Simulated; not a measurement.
Input

```yaml
crystal:
  lattice:
    - [3.5048186286, 0.0, 0.0]
    - [-1.7524093143, 3.035261968, 0.0]
    - [0.0, 0.0, 5.4696750779]
  atoms:
    - { symbol: Lu, position: [0.3333333333, 0.6666666667, 0.25] }
    - { symbol: Lu, position: [0.6666666667, 0.3333333333, 0.75] }
hamiltonian:
  xc: r2scan
  pseudopotentials:
    kind: paw
    paw:
      Lu: "pseudopotentials/Lu.paw"
basis:
  ecutwfc: 500
  fft_grid_basis: typed
kpoints:
  mp_grid: { grid: [10, 10, 6], shift: [0, 0, 0] }
magnetization:
  spin_polarized: false
scf:
  occupations: { method: fermi_dirac, width: 0.01 }
  lower_state_search: "off"
output:
  stress: true
```

Output

```
band count auto-derived: 31, from the close of a first SCF at 30 (N_el = 50.0; filled up to band 25; 30 by the electrons, moments and atoms)
Engine: dft, aarch64-unknown-linux-gnu
Pseudopotentials: kind: paw
Pseudopotential: Lu, paw, valence charge 25, recommended cutoff 500 eV (meta_gga) 
Functional definition: r2SCAN
  parameter k0 = 0.174
  parameter k1 = 0.065
  parameter a1 = 4.9479
  exchange = r2scan_x(k0 = k0, k1 = k1, a1 = a1)
  correlation = r2scan_c
Crystal: 2 atoms, lattice volume = 58.187 Å³
Basis set: ecut = 500 eV, 1459 PW (Γ), exchange–correlation on 108×108×160 points (64 copies of the dense FFT grid, shifted against one another)
Bands: 30, of which v1, the nominal top of the filled ones, is band 25 counted from 1 (24 counted from 0)
Symmetry: 24 space group operations
Space group: P63/mmc (ITA 194), of the structure as read, at distance tolerance 3.9e-5 Å
k-points: 56 of 600
Non-local potential: Lu, projectors of the file, l = 0: 3, l = 1: 2, l = 2: 2, l = 3: 3
PAW form: soft (Blöchl's): semilocal exchange-correlation on the pseudo side does not see the compensation charge
PAW frozen core: Lu, regenerated for the run's functional (the file was generated under x = pbe(κ = 0.804, μ = 0.2195149727645171), c = pbe(β = 0.06672455060314922))
PAW one-centre angular grid: Lu, 974 points (default); XC on 160 Gauss nodes
Initial density: superposition of atomic densities (neutral atoms: chi_scale 0, normalization atom), corrected by the library's trained network
Initial wavefunctions: pseudopotential atomic-orbital guess
Functional: x = r2scan, c = r2scan; τ floored in thin density (d = 2e-4 eV/Å³)
SCF iter   1: F=-29487.290939 eV  HF=-29487.403534 eV  |F-HF|=1.13e-1  |Δ(HF+E_count)|=         —  Δρ=9.11e-3  dr2=2.99e-2  dr2_τ=2.03e-2  ethr=1.77e-3  ⟨swp⟩=5.0  Hψ=7146  notcnv=0
SCF iter   2: F=-29487.360010 eV  HF=-29487.400634 eV  |F-HF|=4.06e-2  |Δ(HF+E_count)|=   2.90e-3  Δρ=6.40e-3  dr2=1.03e-2  dr2_τ=4.38e-3  ethr=5.99e-5  ⟨swp⟩=4.6  Hψ=5806  notcnv=0  defer=36
SCF iter   3: F=-29487.390965 eV  HF=-29487.389278 eV  |F-HF|=1.69e-3  |Δ(HF+E_count)|=   1.14e-2  Δρ=3.47e-3  dr2=2.89e-3  dr2_τ=2.68e-4  ethr=2.06e-5  ⟨swp⟩=3.1  Hψ=4240  notcnv=0  defer=36
SCF iter   4: F=-29487.390889 eV  HF=-29487.391410 eV  |F-HF|=5.21e-4  |Δ(HF+E_count)|=   2.13e-3  Δρ=7.60e-4  dr2=3.17e-4  dr2_τ=1.24e-5  ethr=5.77e-6  ⟨swp⟩=3.0  Hψ=3706  notcnv=0  defer=36
SCF iter   5: F=-29487.391309 eV  HF=-29487.391313 eV  |F-HF|=3.68e-6  |Δ(HF+E_count)|=   9.79e-5  Δρ=2.28e-4  dr2=3.84e-5  dr2_τ=1.49e-6  ethr=6.34e-7  ⟨swp⟩=2.0  Hψ=3505  notcnv=0  defer=36
SCF iter   6: F=-29487.391308 eV  HF=-29487.391319 eV  |F-HF|=1.09e-5  |Δ(HF+E_count)|=   6.21e-6  Δρ=5.56e-5  dr2=1.32e-6  dr2_τ=4.29e-7  ethr=7.68e-8  ⟨swp⟩=2.0  Hψ=2827  notcnv=0  defer=36
...
  k-point 2: bands = ["-44.1363", "-44.1169", "-14.3467", "-14.0663", "-14.0069", "-14.0069", "-13.9641", "-13.9641", "8.1865", "8.6531", "8.6651", "8.6849", "8.6849", "8.6970", "8.6970", "8.6971", "8.7215", "8.7459", "8.7459", "8.7654", "8.7654", "8.7776", "8.7797", "10.1296", "14.4475", "15.7299", "15.9000", "15.9000", "16.3186", "16.3186"]
  k-point 55: bands = ["-44.1075", "-44.1075", "-14.3635", "-14.3635", "-14.2047", "-14.2047", "-14.0115", "-14.0115", "8.6968", "8.6968", "8.7018", "8.7018", "8.7055", "8.7055", "8.7134", "8.7134", "8.7257", "8.7257", "8.7300", "8.7300", "8.7562", "8.7562", "12.6825", "12.6825", "13.5744", "13.5744", "14.0334", "14.0334", "17.2893", "17.2893"]
Bands: 31, of which v1, the nominal top of the filled ones, is band 25 counted from 1 (24 counted from 0)
Initial density: handed on by an earlier stage of this run
iter 1 solved again at ethr=7.57e-9 eV; its pass at ethr=3.10e-3 eV (dr2=3.79e-6 eV) is discarded
SCF iter   1: F=-29487.391315 eV  HF=-29487.391315 eV  |F-HF|=6.24e-8  |Δ(HF+E_count)|=         —  Δρ=8.63e-6  dr2=2.96e-8  dr2_τ=4.44e-9  ethr=7.57e-9  ⟨swp⟩=4.8  Hψ=14369  notcnv=0
SCF iter   2: F=-29487.391316 eV  HF=-29487.391316 eV  |F-HF|=3.12e-8  |Δ(HF+E_count)|=   7.33e-7  Δρ=5.42e-6  dr2=1.40e-8  dr2_τ=2.11e-9  ethr=5.92e-11  ⟨swp⟩=7.1  Hψ=8685  notcnv=0
SCF 2 converged in 2 iterations: F = -29487.391316 eV  dr2 = 1.40e-8
SCF converged after 9 iterations (7 of them on 30 bands)
Free energy (F): -29487.391316 eV
Harris-Foulkes:  -29487.391316 eV  (|F-HF|=3.12e-8)
Internal energy: -29487.389540 eV  (E = F + TS)
E sigma→0 (E₀):  -29487.390428 eV
Entropy (-TS):   -0.001776 eV (-0.888 meV/atom)
Fermi energy:    13.642738 eV
--- Per-component energies (eV) ---
  E_band       = -30.685140
  E_kinetic    = 836.688309
  E_local      = -13462.398888  (includes V_loc(G=0)·N_el)
  E_nonlocal   = 1140.624573
  E_hartree    = 5640.138552
  E_xc         = -427.375246
  E_vxc        = -582.107465  (∫ρ·V_xc dr)
  E_paw        = -14767.610281  (= ΣΔE_a)
  E_vpaw       = 724.373436  (= ΣTr[D̂ρ^β])
  E_aug_tail   = 0.000026  (compensation charges beyond the density's cutoff)
  E_vtau       = 31.846112  (kinetic-family band-sum trace: ∫τ·v_τ [+ j·A + Jᵃ·Aᵃ] dr)
  E_ewald      = -8448.811631
  E_core_change = 1.355046  (= ΣΔE_core)
  E_smearing   = -0.001776  (= −TS)
  E_closure    = 0.000000  (closes the sum)
  Σ components = -29487.391316   (vs F -29487.391316, Δ=0.00e0)
--- Stress (GPa, compression-positive) ---
       -0.147803      -0.000000       0.000000
        0.000000      -0.147803       0.000000
        0.000000       0.000000      -0.782600
  P = ⅓ Tr σ = -0.3594 GPa (-3.594 kbar)
--- Band table (eV; the first three rows and the last of 56) ---
  k-point 0: bands = ["-44.1457", "-44.1070", "-14.4810", "-14.0280", "-14.0280", "-13.9425", "-13.9425", "-13.9197", "7.3597", "8.6602", "8.6734", "8.6819", "8.7043", "8.7043", "8.7099", "8.7099", "8.7228", "8.7228", "8.7282", "8.7541", "8.7541", "8.7771", "8.7814", "11.2489", "14.1903", "16.1000", "16.1000", "16.5798", "16.8995", "16.8995", "17.4507"]
  k-point 1: bands = ["-44.1431", "-44.1096", "-14.4454", "-14.0223", "-14.0223", "-13.9594", "-13.9483", "-13.9483", "7.5741", "8.6555", "8.6767", "8.6826", "8.6923", "8.6923", "8.7128", "8.7128", "8.7268", "8.7268", "8.7271", "8.7607", "8.7607", "8.7774", "8.7811", "10.9493", "14.2030", "15.9890", "15.9890", "16.3397", "16.7031", "16.7031", "17.8061"]
  k-point 2: bands = ["-44.1361", "-44.1167", "-14.3465", "-14.0662", "-14.0068", "-14.0068", "-13.9640", "-13.9640", "8.1865", "8.6536", "8.6656", "8.6855", "8.6855", "8.6976", "8.6976", "8.6977", "8.7221", "8.7465", "8.7465", "8.7660", "8.7660", "8.7781", "8.7803", "10.1296", "14.4476", "15.7299", "15.9001", "15.9001", "16.3186", "16.3186", "18.5751"]
  k-point 55: bands = ["-44.1073", "-44.1073", "-14.3634", "-14.3634", "-14.2046", "-14.2046", "-14.0113", "-14.0113", "8.6974", "8.6974", "8.7024", "8.7024", "8.7060", "8.7060", "8.7140", "8.7140", "8.7263", "8.7263", "8.7306", "8.7306", "8.7568", "8.7568", "12.6825", "12.6825", "13.5744", "13.5744", "14.0334", "14.0334", "17.2894", "17.2894", "19.5030"]
```

Command:

```sh
dft run input.yaml --threads 2 --pin off --max-ram 5120MiB --backend cpu --events-out ev --progress --plain --runs-dir out
```

On 2 threads of Arm Neoverse V2 (shared host) this took about 9.5 s of wall time and 19 s of CPU time, with 0.51 GiB at the peak.
